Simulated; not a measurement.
## Structure optimisation: cadmium, omega (AlB2-type)

Level of theory: DFT, revPBE, plane waves (420 eV) with PAW, scalar-relativistic. The PAW files were generated under PBE, with cores re-solved for the functional.

k-point mesh 7×7×10, Fermi-Dirac smearing 0.1 eV, no spin polarisation. Cell and atoms relax.

Starting structure:

```yaml
crystal:
  lattice:
    - [4.959407163, 0.0, 0.0]
    - [-2.4797035815, 4.2949725909, 0.0]
    - [0.0, 0.0, 3.0401165909]
  atoms:
    - { symbol: Cd, position: [0.0, 0.0, 0.0] }
    - { symbol: Cd, position: [0.3333333333, 0.6666666667, 0.5] }
    - { symbol: Cd, position: [0.6666666667, 0.3333333333, 0.5] }
hamiltonian:
  xc: revpbe
  pseudopotentials:
    kind: paw
    paw:
      Cd: "pseudopotentials/Cd.paw"
basis:
  ecutwfc: 420
  fft_grid_basis: typed
kpoints:
  mp_grid: { grid: [7, 7, 10], shift: [0, 0, 0] }
magnetization:
  spin_polarized: false
scf:
  occupations: { method: fermi_dirac, width: 0.1 }
relax:
  max_steps: 60
  f_tol: 0.01
  cell: {}
```

Q: The pressure at the start is 6.4 GPa. By how much does the volume change?

A: From 21.59 to 24.83 Å³ per atom, 15.0 %. The final cell has a = 5.225 Å, c = 3.151 Å (c/a = 0.603).

Q: How much energy does the relaxation gain?

A: 55.1 meV per atom.

The revPBE relaxation behind this (3 atoms in its input) took 17 s on 2 threads (processor not recorded). The program was a development build.
